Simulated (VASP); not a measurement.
# HgS (Fm-3m) in VASP: a series of runs

Runs on HgS. Level: r2SCAN. Tasks: single point, relaxation of cell and atoms.

All numbers are computed with VASP 6.6.1; they aren't measurements. Logs are shortened: lines on timing, memory, paths and dates and some standing lists are left out, and cuts for length are marked.

## (1) The structure

It takes space group Fm-3m (No. 225, cubic). The conventional cell has a = 5.515 Å, b = 5.515 Å, c = 5.515 Å, α = 90.00°, β = 90.00°, γ = 90.00°. Around Hg (site symmetry m-3m) lie 6 S at 2.76 Å. Around S (site symmetry m-3m) lie 6 Hg at 2.76 Å.

The cell was built by a generator and needn't be a form met in nature.

## (2) Single point, r2SCAN

POSCAR reads:

```
HgS
1.0
    0.0000000000      2.7573210833      2.7573210833
    2.7573210833      0.0000000000      2.7573210833
    2.7573210833      2.7573210833      0.0000000000
Hg S
1 1
Direct
    0.0000000000      0.0000000000      0.0000000000
    0.5000000000      0.5000000000      0.5000000000
```

INCAR.step1 reads:

```
ALGO     = Normal         # electronic algorithm
EDIFF    = 1E-4           # SCF threshold, eV
ENCUT    = 520            # plane-wave cutoff, eV
GGA      = PE             # functional
ISMEAR   = -1             # smearing method
LASPH    = True           # aspherical terms in the spheres
LCHARG   = False          # write CHGCAR
LREAL    = False          # projectors in reciprocal space
LWAVE    = True           # write WAVECAR
NBANDS   = 16             # bands
NELM     = 80             # most SCF steps
PREC     = Accurate       # precision mode
SIGMA    = 0.02           # smearing width, eV
```

INCAR.step2 reads:

```
ALGO     = Normal         # electronic algorithm
EDIFF    = 1E-6           # SCF threshold, eV
ENCUT    = 520            # plane-wave cutoff, eV
ISIF     = 2              # what is computed and relaxed
ISMEAR   = -1             # smearing method
ISTART   = 1            
LASPH    = True           # aspherical terms in the spheres
LCHARG   = True           # write CHGCAR
LELF     = True           # ELF
LMIXTAU  = True         
LREAL    = False          # projectors in reciprocal space
LVHAR    = True         
LWAVE    = False          # write WAVECAR
METAGGA  = R2SCAN         # meta-GGA
NBANDS   = 16             # bands
NELM     = 80             # most SCF steps
PREC     = Accurate       # precision mode
SIGMA    = 0.02           # smearing width, eV
```

KPOINTS reads:

```
k-points
0
Gamma
  8 8 8
```

Potentials or basis: VASP PAW PBE potentials, release 64 (Hg, S).

On the command line:

```
> cat potpaw_PBE.64/Hg/POTCAR potpaw_PBE.64/S/POTCAR > POTCAR
> cp INCAR.step1 INCAR
> mpirun -np 1 vasp_std > vasp.out
> cp INCAR.step2 INCAR
> mpirun -np 1 vasp_std > vasp.out
```

OUTCAR:

```text
EDIFF = 1E-6
   ENCUT = 520
   ISIF = 2
   ISMEAR = -1
   ISTART = 1
   LASPH = True
   LREAL = False
   METAGGA = R2SCAN
   NELM = 80
   PREC = Accurate

 ion  position               nearest neighbor table
   1  0.000  0.000  0.000-   2 2.76   2 2.76   2 2.76   2 2.76   2 2.76   2 2.76
   2  0.500  0.500  0.500-   1 2.76   1 2.76   1 2.76   1 2.76   1 2.76   1 2.76

  LATTYP: Found a face centered cubic cell.
 ALAT       =     5.5146421666

  Lattice vectors:

 A1 = (   0.0000000000,   2.7573210833,   2.7573210833)
 A2 = (   2.7573210833,   0.0000000000,   2.7573210833)
 A3 = (   2.7573210833,   2.7573210833,   0.0000000000)

Analysis of symmetry for initial positions (statically):
=====================================================================
 Subroutine PRICEL returns:
 Original cell was already a primitive cell.

 Routine SETGRP: Setting up the symmetry group for a
 face centered cubic supercell.

 Subroutine GETGRP returns: Found 48 space group operations
 (whereof 48 operations were pure point group operations)
 out of a pool of 48 trial point group operations.

The static configuration has the point symmetry O_h .

Analysis of symmetry for dynamics (positions and initial velocities):
=====================================================================
 Subroutine PRICEL returns:
 Original cell was already a primitive cell.

 Routine SETGRP: Setting up the symmetry group for a
 face centered cubic supercell.

 Subroutine GETGRP returns: Found 48 space group operations
 (whereof 48 operations were pure point group operations)
 out of a pool of 48 trial point group operations.

The dynamic configuration has the point symmetry O_h .

 Subroutine INISYM returns: Found 48 space group operations
 (whereof 48 operations are pure point group operations),
 and found     1 'primitive' translations

----------------------------------------------------------------------------------------

                                     Primitive cell

  volume of cell :      41.9268

  direct lattice vectors                    reciprocal lattice vectors
     0.000000000  2.757321083  2.757321083    -0.181335428  0.181335428  0.181335428
     2.757321083  0.000000000  2.757321083     0.181335428 -0.181335428  0.181335428
     2.757321083  2.757321083  0.000000000     0.181335428  0.181335428 -0.181335428

  length of vectors
     3.899440872  3.899440872  3.899440872     0.314082175  0.314082175  0.314082175

  position of ions in fractional coordinates (direct lattice)
     0.000000000  0.000000000  0.000000000
[... 80 lines left out ...]
   EDIFFG = 0.1E-04   stopping-criterion for IOM
   NSW    =      0    number of steps for IOM
   IBRION =     -1    ionic relax: 0-MD 1-quasi-New 2-CG
   NFREE  =      0    steps in history (QN), initial steepest desc. (CG)
   ISIF   =      2    stress and relaxation
   ISYM   =      2    0-nonsym 1-usesym 2-fastsym
   POTIM  = 0.5000    time-step for ionic-motion
   TEBEG  =    0.0;   TEEND  =   0.0 temperature during run
   PSTRESS=    0.0 pullay stress
   NELECT =      18.0000    total number of electrons
   NUPDOWN=      -1.0000    fix difference up-down
   EMIN   =  10.00;   EMAX   =-10.00  energy-range for DOS
   EFERMI =   0.00;   METHOD = LEGACY
   ISMEAR =    -1;   SIGMA  =   0.02  broadening in eV -4-tet -1-fermi 0-gaus
   EFERMI_NEDOS =   21; number of points for ismear=-14 and -15
   IALGO  =     38    algorithm
   IMIX   =      4    mixing-type and parameters
     AMIX     =   0.40;   BMIX     =  1.00
     AMIX_MAG =   1.60;   BMIX_MAG =  1.00
  volume/ion in A,a.u.               =      20.96       141.47
  Fermi-wavevector in a.u.,A,eV,Ry     =   1.235004  2.333819 20.752077  1.525235
  Thomas-Fermi vector in A             =   2.369671
   LORBIT       =      0    0 simple, 1 ext, 2 COOP (PROOUT), +10 PAW based schemes
   METAGGA = R2SCAN    functional components
   LHFCALC =     F    Hartree Fock is set to
   AEXX    =    0.0000 exact exchange contribution
   IVDW    =     0    specifies the selected vdW correction
   LEPSILON=     F    determine dielectric tensor
   LRPA    =     F    only Hartree local field effects (RPA)
 non-spin polarized calculation
  energy-cutoff  :      520.00
  volume of cell :       41.93
 maximum number of plane-waves:      1158
 NGX is ok and might be reduce to    30
   NGX = 15   NGY = 15   NGZ = 15

 number of electron      17.9999998 magnetization

 Free energy of the ion-electron system (eV)
  ---------------------------------------------------
  ext. energy  EPLUGINS =         0.00000000
  ---------------------------------------------------
  free energy    TOTEN  =       -57.44383572 eV

  energy without entropy =      -57.44213684  energy(sigma->0) =      -57.44298628

 E-fermi :   3.2683     XC(G=0): -11.1244

 val. band max:        3.2291462859   @ k =  -0.2500   0.1250   0.0000
 cond. band min:       3.3118145429   @ k =  -0.3750   0.1250   0.0000
 fundamental gap:      0.0826682570
 Fermi energy:         3.2682804993

 k-point     1 :       0.0000    0.0000    0.0000
  band No.  band energies     occupation
      1     -10.7022      2.00000
      2      -3.2647      2.00000
      3      -3.2647      2.00000
      4      -3.2640      2.00000
      5      -3.2640      2.00000
      6      -3.2640      2.00000
[... 433 lines left out ...]
      3      -3.6732      2.00000
      4      -3.5524      2.00000
      5      -2.8985      2.00000
      6      -2.8663      2.00000
[... 8 lines left out ...]
     15      15.9692      0.00000
     16      18.1002      0.00000

 [... further k-points ...]

------------------------ aborting loop because EDIFF is reached ----------------------------------------

  FORCE on cell =-STRESS in cart. coord.  units (eV):
  Direction    XX          YY          ZZ          XY          YZ          ZX
  --------------------------------------------------------------------------------------
  -------------------------------------------------------------------------------------
  Total        0.1278365      0.1278365      0.1278365      0.0000000      0.0000000     -0.0000000
  in kB        4.8850995      4.8850995      4.8850995      0.0000000      0.0000000     -0.0000000
  external PRESSURE =       4.8850995 kB  Pullay stress =       0.0000000 kB

 VOLUME and BASIS-vectors are now :
 -----------------------------------------------------------------------------
  energy-cutoff  :      520.00
  volume of cell :       41.93
      direct lattice vectors                 reciprocal lattice vectors
     0.000000000  2.757321083  2.757321083    -0.181335428  0.181335428  0.181335428
     2.757321083  0.000000000  2.757321083     0.181335428 -0.181335428  0.181335428
     2.757321083  2.757321083  0.000000000     0.181335428  0.181335428 -0.181335428

 POSITION                                       TOTAL-FORCE (eV/Angst)
 -----------------------------------------------------------------------------------
      0.00000      0.00000      0.00000         0.000000      0.000000     -0.000000
      2.75732      2.75732      2.75732         0.000000     -0.000000      0.000000
 -----------------------------------------------------------------------------------
    total drift:                               -0.000000      0.000000      0.000000

  FREE ENERGIE OF THE ION-ELECTRON SYSTEM (eV)
  ---------------------------------------------------
  free  energy   TOTEN  =       -57.4438357191 eV

  energy  without entropy=      -57.4421368429  energy(sigma->0) =      -57.44298628
```

OUTCAR.step1:

```text
EDIFF = 1E-4
   ENCUT = 520
   GGA = PE
   ISMEAR = -1
   LASPH = True
[... 678 lines left out ...]
      0.00000      0.00000      0.00000        -0.000000      0.000000      0.000000
      2.75732      2.75732      2.75732         0.000000     -0.000000     -0.000000
 -----------------------------------------------------------------------------------
    total drift:                               -0.000000      0.000000      0.000000

  FREE ENERGIE OF THE ION-ELECTRON SYSTEM (eV)
  ---------------------------------------------------
  free  energy   TOTEN  =        -4.1926012482 eV

  energy  without entropy=       -4.1908033671  energy(sigma->0) =       -4.19170231
```

OSZICAR.step1:

```text
N       E                     dE             d eps       ncg     rms          rms(c)
DAV:   1     0.110702364476E+03    0.11070E+03   -0.87443E+03   944   0.104E+03
DAV:   2    -0.981470990474E+00   -0.11168E+03   -0.10365E+03  1152   0.249E+02
DAV:   3    -0.462471709009E+01   -0.36432E+01   -0.36245E+01  1120   0.464E+01
DAV:   4    -0.464231979209E+01   -0.17603E-01   -0.17601E-01  1208   0.331E+00
DAV:   5    -0.464248928262E+01   -0.16949E-03   -0.16949E-03  1088   0.319E-01    0.913E+00
DAV:   6    -0.420022399104E+01    0.44227E+00   -0.77055E-01  1288   0.121E+01    0.725E+00
DAV:   7    -0.419455471342E+01    0.56693E-02   -0.11000E-01  1064   0.242E+00    0.357E+00
DAV:   8    -0.419269767245E+01    0.18570E-02   -0.98167E-03  1080   0.117E+00    0.186E-01
DAV:   9    -0.419260124819E+01    0.96424E-04   -0.91104E-04  1184   0.422E-01
   1 F= -.41926012E+01 E0= -.41917023E+01  d E =-.179788E-02
```

Wall time 53 s (1 thread of Intel Xeon Platinum 8488C (Sapphire Rapids), shared host); peak memory 0.18 GiB.

What came out:

| Item | Value |
| --- | --- |
| Free energy | -57.4438 eV |
| Pressure | 0.5 GPa |
| Band gap on the k mesh | none (metal or under the smearing width) |

Caveat: the PAW data sets were made with another functional, which shifts forces and pressure a little. Spin-orbit coupling is left out, which matters for the levels of Hg.

## (3) Relaxation of cell and atoms, r2SCAN

This run uses another cell than the first one, of 21.52 Å³/atom, 1.027 times its volume.

POSCAR reads:

```
HgS
1.0
    0.0000000000      2.7816106281      2.7816106281
    2.7816106281      0.0000000000      2.7816106281
    2.7816106281      2.7816106281      0.0000000000
Hg S
1 1
Direct
    0.0000000000      0.0000000000      0.0000000000
    0.5000000000      0.5000000000      0.5000000000
```

INCAR.step1 reads:

```
SYSTEM = HgS
  PREC = Accurate
  ENCUT = 600
  ISMEAR = -1
  SIGMA = 0.02
  LREAL = .FALSE.
  LASPH = .TRUE.
  NELM = 60
  GGA = PE
  ALGO = Normal
  EDIFF = 1E-4
  LWAVE = .TRUE.
  LCHARG = .FALSE.
```

INCAR.step2 reads:

```
SYSTEM = HgS
  PREC = Accurate
  ENCUT = 600
  EDIFF = 1E-6
  ISMEAR = -1
  SIGMA = 0.02
  LREAL = .FALSE.
  LASPH = .TRUE.
  NELM = 60
  ALGO = Normal
  ISIF = 3
  LWAVE = .FALSE.
  LCHARG = .FALSE.
  METAGGA = R2SCAN
  LMIXTAU = .TRUE.
  IBRION = 2
  NSW = 80
  EDIFFG = -0.005
  ISTART = 1
```

KPOINTS reads:

```
regular mesh
0
G
  8 8 8
  0 0 0
```

Potentials or basis: VASP PAW PBE potentials, release 64 (Hg, S).

On the command line:

```
> cat potpaw_PBE.64/Hg/POTCAR potpaw_PBE.64/S/POTCAR > POTCAR
> cp INCAR.step1 INCAR
> mpirun -np 1 vasp_std > vasp.out
> cp INCAR.step2 INCAR
> mpirun -np 1 vasp_std > vasp.out
```

It took 1.9 min on 1 thread of Intel Xeon Platinum 8488C (Sapphire Rapids), shared host; peak memory 0.21 GiB.

It converged, with:

* Free energy: -57.4444 eV
* Relaxed volume: 21.11 Å³/atom
* Relaxed cell: a = 3.908 Å, b = 3.908 Å, c = 3.908 Å, α = 60.00°, β = 60.00°, γ = 60.00°
* Space group after relaxing (to 0.05 Å): Fm-3m (No. 225)
* Energy gained by relaxing: 1.9 meV/atom
* Ionic steps: 3
* Pressure after relaxing: 0.0 GPa
* Band gap on the k mesh: none (metal or under the smearing width)

Step by step:
```
step  energy change (eV)  largest force (eV/Å)  pressure (GPa)  volume (Å³)
   1              0.0000                0.0000           -1.43        43.04
   2             -0.0030                0.0000            0.69        41.86
   3             -0.0038                0.0000            0.00        42.22
```

Final structure:
```xyz
2
Lattice="0.0000 2.7637 2.7637 2.7637 0.0000 2.7637 2.7637 2.7637 0.0000" Properties=species:S:1:pos:R:3 pbc="T T T"
Hg    0.0000    0.0000    0.0000
S     2.7637    2.7637    2.7637
```

Levels at points of the mesh, in eV from the Fermi level:
| k point | band 7 | band 8 | band 9 | band 10 | band 11 | band 12 |
| --- | --- | --- | --- | --- | --- | --- |
| (0.00, 0.00, 0.00) | -1.35 | -1.35 | -1.35 | -0.44 | 10.13 | 10.13 |
| (0.50, 0.00, 0.00) | -5.07 | 0.13 | 0.13 | 3.60 | 5.32 | 6.04 |
| (0.50, 0.50, 0.00) | -4.62 | -2.65 | -2.65 | -1.47 | 7.06 | 9.87 |

Caveat: the PAW data sets were made with another functional, which shifts forces and pressure a little.
